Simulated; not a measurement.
## Structure optimisation: gallium, omega (AlB2-type)

The calculation used an electronic-structure code, DFT, BLYP, plane waves (420 eV) with PAW, scalar-relativistic. (PAW data from PBE, frozen cores regenerated.)

k-point mesh 8×8×11, Fermi-Dirac smearing 0.1 eV, no spin polarisation. Cell and atoms relax.

Starting structure:

```
CELL_PARAMETERS angstrom
4.80203 0.00000 0.00000
-2.40102 4.15868 0.00000
0.00000 0.00000 2.94364
ATOMIC_POSITIONS crystal
Ga 0.00000 0.00000 0.00000
Ga 0.33333 0.66667 0.50000
Ga 0.66667 0.33333 0.50000
```

Task: What cell does the relaxation end in?

Result: P6/mmm with a = 4.852 Å, c = 3.276 Å (c/a = 0.675); 22.27 Å³ per atom against 19.59 at the start (13.6 %).

Task: How much energy does the relaxation gain?

Result: 35.4 meV per atom.

Path of the relaxation (the plane waves are chosen anew near the end, which can shift the energy a little):

| step | E − E(final) (meV/atom) | V (Å³/atom) | P (GPa) | max force (eV/Å) |
| --- | --- | --- | --- | --- |
| 0 | 35.42 | 19.595 | 4.65 | 0.000 |
| 1 | 3.89 | 21.603 | 0.76 | 0.000 |
| 2 | 2.69 | 22.051 | 0.13 | 0.000 |
| 3 | 2.61 | 22.159 | -0.02 | 0.000 |
| 4 | 2.45 | 22.282 | -0.18 | 0.000 |
| 5 | 1.37 | 22.171 | -0.02 | 0.000 |
| 6 | 0.96 | 22.178 | 0.01 | 0.000 |
| 7 | 0.16 | 22.178 | 0.07 | 0.000 |
| 8 | 0.04 | 22.240 | 0.02 | 0.000 |
| 9 | 0.01 | 22.266 | 0.02 | 0.000 |
| 10 | 0.00 | 22.266 | 0.02 | 0.000 |

Timing: the BLYP relaxation behind this (3 atoms in its input) took 26 s of wall time on 2 threads of Arm Neoverse V2. The host was shared, so the time is rough. The program was a development build.
